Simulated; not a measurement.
**³³S NMR of the central transition in KThCuS₃**

Cell: a measured structure from the Crystallography Open Database (COD) (listed for 571 K), its atoms then relaxed with PBE in this cell.

```cif
data_KThCuS3
_symmetry_space_group_name_H-M 'Cmcm'
_symmetry_Int_Tables_number 63
_cell_length_a 4.0763
_cell_length_b 13.8640
_cell_length_c 10.5410
_cell_angle_alpha 90.000
_cell_angle_beta 90.000
_cell_angle_gamma 90.000
loop_
_atom_site_label
_atom_site_type_symbol
_atom_site_symmetry_multiplicity
_atom_site_Wyckoff_symbol
_atom_site_fract_x
_atom_site_fract_y
_atom_site_fract_z
K K 4 c 0.5000 0.2444 0.7500
Th Th 4 a 0.0000 0.0000 0.5000
Cu Cu 4 c 0.5000 0.0309 0.2500
S7 S 4 c 0.5000 0.4347 0.2500
S9 S 8 f 0.5000 0.1262 0.4310
```

One atom of each set is listed; the run and its k-mesh use a cell of 12 atoms with edges of 7.23, 7.23, 10.54 Å.

The numbers come from a DFT calculation (r2SCAN, plane waves and PAW, scalar-relativistic, 500 eV cutoff, Γ-centred 7×7×3 k-points, Fermi–Dirac smearing 0.02 eV).

³³S has I = 3/2 and Q = -69.40 mb (Pyykkö 2018); at 7.05 T its Larmor frequency is ν₀ = 23.1 MHz. Only the quadrupole interaction is simulated: positions count from each site's isotropic chemical shift, and shift anisotropy, dipolar and J coupling are left out.

Question: Simulate the second-order pattern (static powder, Gaussian broadening 20 kHz) of site S9 (1 Cu at 2.32 Å; also 2 Th at 2.78 Å, 2 K at 3.32 Å).

Answer: The calculation gives C_Q = -9.59 MHz and η = 0.09, so ν_Q = 4.79 MHz and the centre of gravity lies at -4330 ppm (-99.9 kHz).

offset (kHz), height and a bar:
```
   -399.2          0 
   -383.0          1 
   -366.7         20 ######
   -350.4         56 #################
   -334.2         69 #####################
   -317.9         84 #########################
   -301.6        100 ##############################
   -285.4         81 ########################
   -269.1         65 ###################
   -252.9         57 #################
   -236.6         52 ################
   -220.3         48 ##############
   -204.1         46 ##############
   -187.8         44 #############
   -171.5         42 #############
   -155.3         41 ############
   -139.0         40 ############
   -122.7         39 ############
   -106.5         38 ###########
    -90.2         38 ###########
    -73.9         37 ###########
    -57.7         37 ###########
    -41.4         37 ###########
    -25.1         37 ###########
     -8.9         36 ###########
      7.4         31 #########
     23.6         29 #########
     39.9         30 #########
     56.2         32 ##########
     72.4         33 ##########
     88.7         36 ###########
    105.0         39 ############
    121.2         43 #############
    137.5         49 ###############
    153.8         63 ###################
    170.0         90 ###########################
    186.3         76 #######################
    202.6         23 #######
    218.8          1 
    235.1          0
```

At S9 V_zz points along its bond to Cu (within 5°).

With ν_Q/ν₀ up to 0.21, terms beyond second order are no longer negligible.

Without spin–orbit coupling the gradients at and beside Th can be off by some per cent, at some sites by more.

Timing: the run behind this (12 atoms in its input) took 1.9 min of wall time on one thread of Arm Neoverse V2. Command: `dft run input.yaml --threads 1 --pin off --max-ram 3072MiB --backend cpu --events-out ev --progress --plain --runs-dir out`. The host was shared, and the program was a development build.
